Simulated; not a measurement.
Trial structure of SmAl₂Se, not yet relaxed:

```yaml
crystal:
  lattice:
    - [3.53823, 0.00000, 0.00000]
    - [0.00000, 3.53823, 0.00000]
    - [0.00000, 0.00000, 6.85318]
  atoms:
    - { symbol: Sm, position: [0.00000, 0.00000, 0.50000] }
    - { symbol: Al, position: [0.50000, 0.50000, 0.25627] }
    - { symbol: Al, position: [0.50000, 0.50000, 0.74373] }
    - { symbol: Se, position: [0.00000, 0.00000, 0.00000] }
```

Level of theory: DFT PBE, scalar-relativistic, plane waves, PAW, and for the lanthanide a 4f-in-core norm-conserving potential. Plane waves to 690 eV, a k mesh through Γ of 6×6×4 on the computed 4-atom cell and Gaussian smearing (0.10 eV); no spin polarisation.

The zero of energy is the elements' standard structures at the same level; no fitted shifts are applied.

Q: Estimate its pressure, forces and energy as it stands.

A: The pressure is 2.0 GPa (the mean over three directions, positive in compression), the largest force is 1.78 eV/Å, and the energy is −0.11 eV/atom against the elements. The shortest distance is 3.01 Å.

Q: How much does it gain on relaxing, and where does it end?

A: Relaxing gains about 0.19 eV/atom (the start's value is from the coarse mesh, so the gain is rough) in 12 ionic steps and ends at −0.30 eV/atom on the finer mesh. The symmetry stays P4/mmm (No. 123). The volume per atom grows by 0.9 %, from 21.4 to 21.7 Å³. The shortest distance goes from 3.01 Å (Sm–Al) to 2.69 Å (Al–Al). The ratio c/a of the conventional cell changes by a factor of 0.90. Conventional cell: a = 3.682 Å, c = 6.389 Å. Sm has 2 Se at 3.19 Å, 8 Al at 3.19 Å and 4 Sm at 3.68 Å; Al is surrounded by 1 Al at 2.69 Å, 4 Se at 2.93 Å and 4 Sm at 3.19 Å; Se is surrounded by 8 Al at 2.93 Å, 2 Sm at 3.19 Å and 4 Se at 3.68 Å.

The last run used a 12×12×8 mesh (in the run's order of axes) for its 4-atom cell and Gaussian smearing of 0.10 eV. An odd number of valence electrons (the lanthanide is held trivalent, its 4f shell in the core) allows no gap without spin; another valence of the lanthanide, a larger cell or a magnetic state could open one. The reference form of Se is held partly by dispersion forces, which this level lacks. The relaxation can't lower the symmetry of the start. A structure relaxed within its symmetry needn't be a true minimum.

The lanthanide is trivalent by construction, without f bands, f moments or other valences. The reference runs of the other elements, and any phases without the lanthanide, used 420 eV, which shifts energies against them by under 10 meV/atom. The lanthanide's reference is the lowest of its hcp, dhcp and fcc cells.

Wall times with 4 atoms in the input, where recorded: PBE single point, 6.7 s; PBE cell relaxation (2 runs), 43 s to 2.1 min each. They ran on one thread of Arm Neoverse V2. Launch command: `dft run input.yaml --threads 1 --pin off --max-ram 2560MiB --backend cpu --events-out ev --progress --plain --runs-dir out`. This isn't a like-for-like benchmark. The hosts were shared, so the times are rough. The program was a development build.
